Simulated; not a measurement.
Ti started on a Ba site next to Ba started on a Zr site in cubic perovskite BaZrO3, 40 atoms, charge 0

All numbers come from an electronic-structure code (PAW, plane waves, no spin–orbit coupling) at the single k point (¼, ¼, ¼) without its symmetry partners. The atoms were relaxed with PBEsol in a fixed cell; other functionals are single points on those atoms unless said otherwise. The valence top and gap of the host come from its small cell on a dense mesh, with the band extrema sought between the mesh points, lined up by the mean potential, PBEsol gap 3.17 eV, HSE06 gap 4.74 eV.

Relaxed structure:

```xyz
40
Lattice="8.3620 0.0000 0.0000 0.0000 8.3620 0.0000 0.0000 0.0000 8.3620" Properties=species:S:1:pos:R:3 pbc="T T T"
Ba    8.2853    8.3012    8.3054
Ba    8.3328    0.0096    4.1166
Ba    8.3331    4.1128    0.0135
Ba    8.1099    4.1343    4.1387
Ba    4.3697    8.2193    8.2234
Ba    4.2786    8.1972    4.2680
Ba    4.2770    4.2636    8.2026
Ba    2.4335    1.8916    1.8960
Ti    3.0053    4.0192    4.0228
Zr    2.1067    2.0247    6.2475
Zr    2.1068    6.2438    2.0293
Zr    2.1561    6.2110    6.2154
Zr    6.2621    2.1323    2.1366
Zr    6.2319    2.0569    6.2486
Zr    6.2321    6.2443    2.0613
Zr    6.3357    6.2090    6.2135
O     2.1840    2.6803    8.0721
O     1.8791    2.4771    4.2706
O     1.9997    6.1830    8.2946
O     2.6098    5.9551    4.1738
O     5.8683    2.0844    0.0696
O     6.5339    1.9507    4.2263
O     6.4698    6.3524    8.3241
O     6.2893    6.3625    4.1506
O     8.1774    1.8664    1.8706
O     8.3539    2.1169    6.4669
O     8.3540    6.4633    2.1207
O     0.1096    6.0522    6.0569
O     4.3043    3.1409    3.1441
O     4.1957    1.7358    6.1573
O     4.1959    6.1534    1.7408
O     4.2893    6.4265    6.4313
O     2.1848    8.0679    2.6867
O     1.9993    8.2903    6.1851
O     1.8790    4.2665    2.4800
O     2.6091    4.1697    5.9607
O     5.8688    0.0653    2.0877
O     6.4699    8.3197    6.3567
O     6.5345    4.2220    1.9550
O     6.2883    4.1460    6.3671
```

Chemical potentials μ are those of reference phases of the elements at zero temperature by the same functional (the usual solids, diamond for C, grey Sn, and the molecules H2, N2, O2, F2, Cl2, Br2 and S8).

| functional | E(defect) − E(host) − Σ nμ + q·E_VBM (eV) | monopole (eV) | alignment (eV) | formation energy at E_F = VBM (eV) | moment (μB) | wall time, shared host |
| --- | --- | --- | --- | --- | --- | --- |
| PBEsol | 6.58 | 0.00 | 0.00 | 6.58 | 0 (no spin) | 32 s on 8 threads of EPYC 9R45 (relaxation) |
| HSE06 | 7.31 | 0.00 | 0.00 | 7.31 | 0 (no spin) | 43 s on 8 threads of EPYC 9R45 |

HSE06 one-electron levels near the gap (the ten most localised at most), from the host's valence top:

```tsv
level (eV)	spin	filling	atoms sharing it	element of the atom with most weight
-0.30	both	2.00	17.1	spread
-0.29	both	2.00	18.8	spread
-0.27	both	2.00	16.2	spread
-0.12	both	2.00	19.5	spread
-0.10	both	2.00	14.9	spread
0.00	both	2.00	10.8	O
4.94	both	0.00	2.5	Ti
```

All elements are taken at their own reference at once; growth conditions shift these energies, within the limits that competing phases set.

The ideal cubic host may itself distort, and that gain is in these energies.

The runs had no spin; a d shell or close levels can favour a state with a moment.

One k point and a cell of this size can leave errors of several tenths of an eV in such numbers.
